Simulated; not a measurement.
Level of theory: DFT PBE, scalar-relativistic, plane waves, PAW. Settings: cutoff 420 eV, Γ-centred meshes spaced at most about 0.3 Å⁻¹ (2π included), Gaussian smearing. No spin polarisation.

These are static total energies at zero pressure.

Compare these two cells of ZnCdS2, each relaxed at this level.

A. Space group P-4m2 (No. 115), tetragonal, a = 3.996 Å, c = 5.744 Å. Zn has 4 S at 2.38 Å; Cd has 4 S at 2.55 Å; around S lie 2 Zn at 2.38 Å and 2 Cd at 2.55 Å.

B. Space group P-3m1 (No. 164), trigonal, a = 3.740 Å, c = 6.236 Å. Zn is surrounded by 6 S at 2.59 Å and 2 Cd at 3.12 Å; around Cd lie 6 S at 2.75 Å and 2 Zn at 3.12 Å; S is surrounded by 3 Zn at 2.59 Å and 3 Cd at 2.75 Å.

**Question.** Which form is favoured at zero pressure, and by what margin per atom?

**Answer.** A is lower, by 257 meV/atom. A has Zn and Cd ordered on zinc blende sites, space group P-4m2 (No. 115), 22.9 Å³/atom and a gap of 1.37 eV on its mesh; B has Zn and Cd ordered on nickel arsenide sites, space group P-3m1 (No. 164), 18.9 Å³/atom and a gap of 0.73 eV. Counting S atoms around Cd and Zn (those within 1.25 times the shortest such distance or 1.15 times the sum of covalent radii), A has Zn 4, Cd 4 and B has Zn 6, Cd 6. The lower one is the more open, so pressure narrows the difference. Origin: A, invented, matching a Materials Project cell; B, invented. Shaken at random and relaxed again, A came back. Checks on A: phonons real on a 2×2×1 q mesh, imaginary between its points (to 17i cm⁻¹, which can come from the interpolation).

Kohn–Sham gaps at this level usually fall short of measured ones. Cells without such a test can be saddle points.
